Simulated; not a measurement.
# Ni2P, a known structure type with other elements, at an estimated volume

```
Ni P
1.0
     2.94363    5.09851    0.00000
    -2.94363    5.09851    0.00000
     0.00000    0.00000    3.44299
Ni P
6 3
Direct
  0.25600 0.74400 0.00000
  0.74400 0.00000 0.00000
  0.00000 0.25600 0.00000
  0.58900 0.41100 0.50000
  0.41100 0.00000 0.50000
  0.00000 0.58900 0.50000
  0.33333 0.33333 0.00000
  0.66667 0.66667 0.00000
  0.00000 0.00000 0.50000
```

The numbers come from plane-wave PAW DFT: r2SCAN, no spin polarisation, 500 eV, 7×7×10 Γ-centred k points, fermi-dirac occupations (width 0.1 eV). Nothing was relaxed.

Is it stable against the elements?

-0.47 eV an atom against the elements' usual phases (free molecules for gases, crystals otherwise, with no correction for O₂ or N₂), so it is bound against them; other compounds may still compete. Relaxing would lower it.

Where is the largest force?

The largest is on Ni4 (and as large on other atoms): 0.32 eV/Å, components (0.32, 0.00, 0.00). It makes 0° with the line to a nearest neighbour, P9 at 2.42 Å, pointing towards it.

Is the cell too large or too small?

The pressure is -10.0 GPa (compression positive), so with the atoms held at these fractions the cell would first shrink.

How is the charge shared?

Bader charges in e: Ni +0.15 to +0.35, P -0.50. In the mean Ni gives up most and P takes most.

Metal or insulator?

It is a metal, with about 5.2 states/eV a cell as the mean within 0.25 eV of the Fermi level, mostly Ni d (68 %) and P p (23 %).

Origin: a known structure type with other elements, at an estimated volume, so it need not be a known compound. Caveats: no spin polarisation, so a magnetic state may lie lower.

The run behind this (9 atoms in its input) took 4.4 min of wall time on one thread (processor not recorded). Launch command: `dft run input.yaml --threads 1 --pin off --max-ram 2560MiB --backend cpu --events-out ev --progress --plain --runs-dir out`. The program was a development build.
